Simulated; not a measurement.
All numbers below come from DFT PBE, scalar-relativistic, plane waves, PAW. Settings: cutoff 420 eV, Γ-centred meshes spaced at most about 0.3 Å⁻¹, and about 0.25 Å⁻¹ or finer for metals (2π included), Gaussian smearing. Spin is collinear in cells that carry moments; the others ran without spin or lost their moments.

These are static total energies at zero pressure.

Two relaxed structures of Y2CrAs4:

A. (parallel moments up to 2.5 μB) Space group Cmmm (No. 65), orthorhombic, a = 7.924 Å, b = 11.320 Å, c = 4.189 Å. Around Y lie 6 As at 2.88–2.91 Å; around Cr lie 4 As at 2.48 Å and 2 As at 2.74 Å; As on a site of symmetry 2mm is surrounded by 2 Cr at 2.48 Å, 1 As at 2.64 Å and 2 Y at 2.91 Å; As on a site of symmetry m2m has 1 Cr at 2.74 Å and 4 Y at 2.88 Å.

B. (no moments) Space group Cmmm (No. 65), orthorhombic, a = 8.086 Å, b = 11.241 Å, c = 4.036 Å. Y has 6 As at 2.86–2.89 Å; Cr has 4 As at 2.43 Å and 2 As at 2.70 Å; As on a site of symmetry 2mm has 2 Cr at 2.43 Å, 1 As at 2.71 Å and 2 Y at 2.89 Å; around As on a site of symmetry m2m lie 1 Cr at 2.70 Å and 4 Y at 2.86 Å.

**Question.** Which magnetic state is lower, and by how much?

**Answer.** A is lower, by 104 meV/atom. The two are one arrangement of atoms in two magnetic states, so this is the energy between those states, with the strain that each brings. A has space group Cmmm (No. 65), 26.8 Å³/atom and no gap on its mesh; B has space group Cmmm (No. 65), 26.2 Å³/atom and no gap. Both come from invented guesses.

Another magnetic order may lie lower. Cells relaxed within their symmetry can be saddle points.
